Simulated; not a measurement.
Structure relaxation of SrOs₃

Computed with DFT PBE, scalar-relativistic, plane waves, PAW. Cutoff 420 eV, Γ-centred k mesh, Gaussian smearing, no spin polarisation in the final step.

This is the end of a relaxation of cell and atoms.

```xyz
4
Lattice="0.0000 3.2570 3.2570 3.2570 0.0000 3.2570 3.2570 3.2570 0.0000" Properties=species:S:1:pos:R:3 pbc="T T T"
Sr    0.0000    0.0000    0.0000
Os    3.2570    3.2570    3.2570
Os    1.6285    1.6285    1.6285
Os    4.8855    4.8855    4.8855
```

The zero of energy is the elements' standard structures at the same level; no fitted shifts are applied.

Problem. What space group does it have?

Solution. Fm-3m (No. 225). Conventional cell: a = 6.514 Å. Around Sr lie 8 Os at 2.82 Å and 6 Os at 3.26 Å; Os on Wyckoff site b (1 atom of the primitive cell) is coordinated by 8 Os at 2.82 Å and 6 Sr at 3.26 Å; Os on Wyckoff site c (2 atoms of the primitive cell) is coordinated by 4 Os at 2.82 Å, 4 Sr at 2.82 Å and 6 Os at 3.26 Å.

Problem. How far does it lie from the elements in energy?

Solution. 1.30 eV/atom.

Problem. Is it a metal?

Solution. Yes, bands cross the Fermi level on the 12×12×12 mesh.

The final run used a 12×12×12 mesh on its 4-atom cell and 0.10 eV smearing. For metals, differences of a few meV/atom aren't resolved. Spin–orbit coupling is left out. The cell came from a trial start, so SrOs₃ may not exist in this structure.

Cost: 3 runs of about 1 core-minutes in all, on Arm Neoverse V1 (shared hosts).